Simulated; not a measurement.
## Notes on Ca₇CuO₈

```yaml
crystal:
  lattice:
    - [0.00000, 4.81533, 4.81533]
    - [4.81533, 0.00000, 4.81533]
    - [4.81533, 4.81533, 0.00000]
  atoms:
    - { symbol: Cu, position: [0.00000, 0.00000, 0.00000] }
    - { symbol: Ca, position: [0.00000, 0.00000, 0.50000] }
    - { symbol: Ca, position: [0.00000, 0.50000, 0.00000] }
    - { symbol: Ca, position: [0.00000, 0.50000, 0.50000] }
    - { symbol: Ca, position: [0.50000, 0.00000, 0.00000] }
    - { symbol: Ca, position: [0.50000, 0.00000, 0.50000] }
    - { symbol: Ca, position: [0.50000, 0.50000, 0.00000] }
    - { symbol: Ca, position: [0.50000, 0.50000, 0.50000] }
    - { symbol: O, position: [0.25000, 0.25000, 0.25000] }
    - { symbol: O, position: [0.25000, 0.25000, 0.75000] }
    - { symbol: O, position: [0.25000, 0.75000, 0.25000] }
    - { symbol: O, position: [0.25000, 0.75000, 0.75000] }
    - { symbol: O, position: [0.75000, 0.25000, 0.25000] }
    - { symbol: O, position: [0.75000, 0.25000, 0.75000] }
    - { symbol: O, position: [0.75000, 0.75000, 0.25000] }
    - { symbol: O, position: [0.75000, 0.75000, 0.75000] }
```

Single point with r2SCAN, with U_eff = 5.19 eV on Cu d (all-electron-ortho-atomic projectors), collinear spin. Cutoff 500 eV, PAW datasets, 4×4×4 Γ-centred k mesh, fermi-dirac filling (width 0.1 eV).

Magnetic state (reached from a saved solution, and it need not be the lowest): Cu1 up.

Problem. Which atom feels the largest force, and which way?

Solution. The largest is on O12 (and as large on other atoms): 0.68 eV/Å, components (0.68, 0.00, 0.00). It makes 0° with the line to a nearest neighbour, Cu1 at 2.41 Å, pointing towards it.

Problem. What do density and ELF say about some of the short contacts?

Solution. Cu–O at 2.41 Å: least valence density 0.24 e/Å³ and ELF 0.10 there. Ca–O at 2.41 Å: least valence density 0.25 e/Å³ and ELF 0.08 there, a closed-shell (ionic or weak) contact. These are pseudo-fields; inside the PAW spheres they differ from the all-electron ones.

Problem. Is the cell too large or too small?

Solution. The pressure is -5.6 GPa (compression positive), so with the atoms held at these fractions the cell would first shrink. The principal stresses -7.2, -4.8, -4.8 GPa differ, so its shape would change too.

Problem. What is the band gap?

Solution. The gap is 0.68 eV, indirect or between spins (the least direct gap found is 0.87 eV).

Problem. Give the spin moments.

Solution. Cu1 +0.66 μB of spin moment in small spheres round the atoms, which read low; net size 1.00 μB a cell.

Origin: a cell with a point defect, so it need not be a known compound. Caveats: the state breaks the symmetry of the cell.

Timing: the run behind this (16 atoms in its input) needed 95 s of wall time on 2 threads (processor not recorded). The program was a development build.
